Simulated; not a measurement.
## Ge started on a Cs site and a Cs vacancy, 7.78 Å apart on the ideal sites in cubic perovskite CsCaF3, 39 atoms, charge 0

Theory: DFT, PBEsol, PAW, plane waves.

Command:

```sh
dft run in.yaml --threads 8 --pin off --max-ram 13300MiB --runs-dir r --events-out ev --progress --plain
```

The input less its lattice and atoms:

```yaml
crystal:
  symmetry: { detect: false }
kpoints:
  mp_grid: { grid: [1, 1, 1], shift: [0.25, 0.25, 0.25] }
hamiltonian:
  xc: pbesol
scf:
  occupations: { method: fermi_dirac, width: 0.01 }
relax:
  f_tol: 0.03
  max_steps: 80
  escape_saddle: false
  adjacent_minimum: "off"
output:
  forces: true
  eigenvalues: true
  populations: true
```

Start:

```xyz
39
Lattice="8.9888 0.0000 0.0000 0.0000 8.9888 0.0000 0.0000 0.0000 8.9888" Properties=species:S:1:pos:R:3 pbc="T T T"
Cs    8.9708    0.0067    4.4804
Cs    0.0051    4.5369    0.0010
Cs    0.0144    4.4546    4.4998
Cs    4.5103    0.0296    0.0145
Cs    4.5165    0.0402    4.5143
Cs    4.5097    4.4938    8.9757
Ge    4.4778    4.5111    4.5087
Ca    2.2452    2.2365    2.2252
Ca    2.2431    2.2576    6.7429
Ca    2.2219    6.7184    2.2576
Ca    2.2583    6.7714    6.7375
Ca    6.7335    2.2787    2.2664
Ca    6.7079    2.2428    6.7565
Ca    6.7448    6.7506    2.2263
Ca    6.7097    6.7324    6.7767
F     2.2255    2.2618    8.9762
F     2.2669    2.2508    4.4932
F     2.2340    6.7582    0.0116
F     2.2547    6.7485    4.4654
F     6.7443    2.2305    0.0445
F     6.7595    2.2432    4.5007
F     6.7526    6.7268    0.0027
F     6.7712    6.7147    4.5198
F     8.9790    2.2193    2.2419
F     8.9714    2.2308    6.7248
F     0.0195    6.7198    2.2440
F     8.9749    6.7341    6.7189
F     4.4948    2.2320    2.2730
F     4.5269    2.2461    6.7462
F     4.5180    6.7421    2.2316
F     4.5209    6.7430    6.7747
F     2.2635    0.0314    2.2576
F     2.2500    0.0045    6.7690
F     2.2290    4.4711    2.2330
F     2.2405    4.5037    6.7376
F     6.7220    8.9743    2.2437
F     6.7033    8.9526    6.7793
F     6.7767    4.4505    2.2425
F     6.6727    4.4842    6.7330
```

Steps:

```tsv
step	energy less the first (eV)	largest force component (eV/Å)
start	0.000	1.159
1	-1.831	0.254
2	-2.139	0.407
3	-2.439	0.814
4	-2.864	0.813
5	-3.353	0.549
6	-3.850	0.660
7	-4.025	0.211
8	-4.044	0.172
9	-4.088	0.069
10	-4.092	0.077
11	-4.097	0.028
12	-4.097	0.018
```

A structure on the way, about -3.85 eV from the start:

```
Cs Ge Ca F
1.0
     8.98883    0.00000    0.00000
     0.00000    8.98883    0.00000
     0.00000    0.00000    8.98883
Cs Ge Ca F
6 1 8 24
Direct
  0.99500 0.00821 0.48987
  0.99692 0.49429 0.01751
  0.99363 0.49506 0.48798
  0.50312 0.00751 0.01276
  0.50183 0.01378 0.49128
  0.50259 0.49428 0.02942
  0.47634 0.54123 0.59415
  0.25177 0.25040 0.25126
  0.24925 0.24443 0.74791
  0.25347 0.74676 0.25099
  0.23801 0.75997 0.75635
  0.75102 0.24868 0.24853
  0.74767 0.24990 0.74539
  0.74867 0.74773 0.25057
  0.75722 0.75293 0.74879
  0.26148 0.26516 0.99589
  0.25504 0.26023 0.50238
  0.26402 0.73624 0.99656
  0.28788 0.71629 0.51236
  0.73863 0.26293 0.99490
  0.75380 0.24622 0.49813
  0.73527 0.73607 0.99460
  0.72931 0.73811 0.50409
  0.00149 0.25760 0.26187
  0.00022 0.27129 0.73851
  0.00169 0.74113 0.26860
  0.00029 0.73140 0.73566
  0.50171 0.24506 0.24421
  0.49671 0.27393 0.73696
  0.50042 0.74727 0.25265
  0.49504 0.70768 0.71869
  0.26146 0.99731 0.26672
  0.26447 0.99793 0.73670
  0.24649 0.49954 0.24900
  0.30338 0.50680 0.71918
  0.73944 0.99772 0.26124
  0.73200 0.99799 0.73786
  0.75851 0.49855 0.24382
  0.70078 0.50528 0.72326
```

End:

```
Cs Ge Ca F
1.0
     8.98883    0.00000    0.00000
     0.00000    8.98883    0.00000
     0.00000    0.00000    8.98883
Cs Ge Ca F
6 1 8 24
Direct
  0.99866 0.00675 0.48452
  0.99984 0.49212 0.01719
  0.99907 0.49180 0.48461
  0.50094 0.00336 0.00897
  0.50081 0.01196 0.49182
  0.50040 0.49431 0.02703
  0.49623 0.56817 0.58314
  0.24937 0.24682 0.24859
  0.25001 0.24553 0.74919
  0.25184 0.74735 0.25177
  0.23683 0.75969 0.75711
  0.75053 0.24748 0.24795
  0.74804 0.24666 0.74865
  0.74961 0.74822 0.25148
  0.76202 0.75901 0.75529
  0.25707 0.26682 0.99596
  0.24007 0.24546 0.50090
  0.26228 0.73465 0.99740
  0.27627 0.72954 0.50990
  0.74244 0.26796 0.99553
  0.75960 0.24415 0.50025
  0.73823 0.73385 0.99661
  0.73063 0.73740 0.50790
  0.99997 0.25256 0.25551
  0.99929 0.29222 0.74676
  0.00102 0.74501 0.27155
  0.99996 0.70895 0.74154
  0.49994 0.23835 0.24113
  0.49901 0.22712 0.75219
  0.50054 0.75524 0.24505
  0.49926 0.74080 0.71702
  0.25744 0.99623 0.26247
  0.24554 0.99884 0.73960
  0.24072 0.49785 0.24590
  0.33227 0.50757 0.72041
  0.74276 0.99726 0.25944
  0.75212 0.99935 0.74173
  0.75969 0.49842 0.24595
  0.66568 0.50807 0.71865
```

Self-consistency was reached.

Time: 45 s of wall time on 8 threads of a Platinum 8488C processor, on a host shared with other runs; peak host memory 1.3 GiB.

How much energy did the relaxation gain, and which atom moved most?

4.10 eV in 12 steps, from a start with small random displacements (the gain also holds any tilting of the ideal host); atom 7 (Ge) moved 0.94 Å, the median atom 0.14 Å (drift of the whole cell removed).

The one k point has no symmetry partners, which can distort the end along one axis.

Hardware: 8 threads of Intel Xeon Platinum 8488C. The machine was shared with other jobs. The program was a development build.
